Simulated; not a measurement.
All numbers below come from an electronic-structure code, DFT PBE, scalar-relativistic, plane waves, PAW. All cells share a 420 eV cutoff and Γ-centred k meshes spaced at most about 0.3 Å⁻¹ (2π included). No spin polarisation.

Temperature and zero-point effects are left out.

Two forms of Ti2SnO6 were relaxed alike.

A.

```
CELL_PARAMETERS angstrom
5.02336 -2.83146 0.00000
5.02336 2.83146 0.00000
-0.06958 0.00000 6.28639
ATOMIC_POSITIONS crystal
Ti 0.46947 0.99918 0.16350
Ti 0.00082 0.53053 0.83650
Sn 0.52701 0.47299 0.50000
O 0.16259 0.26967 0.04077
O 0.58687 0.13668 0.37036
O 0.25187 0.59229 0.72173
O 0.86332 0.41313 0.62964
O 0.40771 0.74813 0.27827
O 0.73033 0.83741 0.95923
```

B.

```
CELL_PARAMETERS angstrom
7.21712 -1.53445 0.00000
7.21712 1.53445 0.00000
-0.04479 0.00000 4.90503
ATOMIC_POSITIONS crystal
Ti 0.34010 0.34010 0.99232
Ti 0.65990 0.65990 0.00768
Sn 0.00000 0.00000 0.50000
O 0.43304 0.43304 0.69889
O 0.77748 0.77748 0.81262
O 0.10229 0.10229 0.80867
O 0.89772 0.89772 0.19133
O 0.22252 0.22252 0.18738
O 0.56696 0.56696 0.30111
```

Problem. Which is lower in energy, and by how much?

Solution. B is lower, by 81 meV/atom. A has space group C2 (No. 5), 19.9 Å³/atom and a gap of 3.56 eV on its mesh; B has space group C2/m (No. 12), 12.1 Å³/atom and a gap of 2.28 eV. Counting O atoms around Sn and Ti (those within 1.25 times the shortest such distance or 1.15 times the sum of covalent radii), A has Ti 4, Sn 4 and B has Ti 6, Sn 6. The denser one is the lower, and pressure would at first widen the difference. In A, Ti is surrounded by 4 O at 1.82–1.83 Å; around Sn lie 4 O at 1.96 Å; around O on its first site lie 2 Ti at 1.82–1.83 Å; 2 more sites not described. In B, Ti has 6 O at 1.96–2.00 Å; Sn has 6 O at 2.06–2.11 Å; O on its first site is surrounded by 1 Ti at 1.98 Å and 2 Sn at 2.06 Å; 2 more sites not described. Both come from invented guesses. Shaken at random and relaxed again, A came back. Checks on A: phonons real on a 2×2×1 q mesh, imaginary between its points (to 83i cm⁻¹, which can come from the interpolation). Checks on B: imaginary modes at Γ (to 40i cm⁻¹).

Kohn–Sham gaps at this level usually fall short of measured ones. Cells without such a test can be saddle points.
